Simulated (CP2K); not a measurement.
Crystal: TePt.

```
Pt Te
1.0
     3.55919    0.00000    0.00000
     0.00000    3.55919    0.00000
     0.00000    0.00000    3.55919
Pt Te
1 1
Direct
  0.00000 0.00000 0.00000
  0.50000 0.50000 0.50000
```

Measurements of this composition are mostly on another form, of space group No. 166.

Base run:

| Property | Result |
| --- | --- |
| Program | CP2K 2026.2 |
| Functional | RPBE |
| Potentials or basis | POTENTIAL_UZH Pt GTH-PBE-q18, Te GTH-PBE-q6; TZVP-MOLOPT-PBE-GTH basis |
| Density cutoff | 9184 eV |
| k mesh | 8 × 8 × 8 |
| Occupations | fermi-dirac, width 0.05 eV |
| Spin | no spin polarisation |

Its results: band gap on the k mesh none (metal or under the smearing width); pressure -6.9 GPa.

Problem. After a change of settings the same cell gave: band gap on the k mesh none (metal or under the smearing width); pressure -5.4 GPa. Which change was it?
A. functional from RPBE to PBEsol
B. functional from RPBE to SCAN
C. functional from RPBE to BEEF-vdW
D. functional from RPBE to LDA

Solution. C.

Caveats: the potentials were made for another functional, which shifts forces and pressure; the basis of atomic orbitals isn't converged, which shifts pressures, moduli and gaps.

Runs at the PBE level aren't shown here.

Cost: 6 timed runs behind this (inputs of 2 atoms) took 19 to 39 s of wall time each (median 21 s), on one thread of Arm Neoverse V2. For example: LDA single point, 19 s; RPBE single point, 20 s; PBEsol single point, 21 s; BEEF-vdW single point, 22 s; SCAN single point, 39 s. This isn't a like-for-like benchmark. The hosts were shared, so the times are rough.
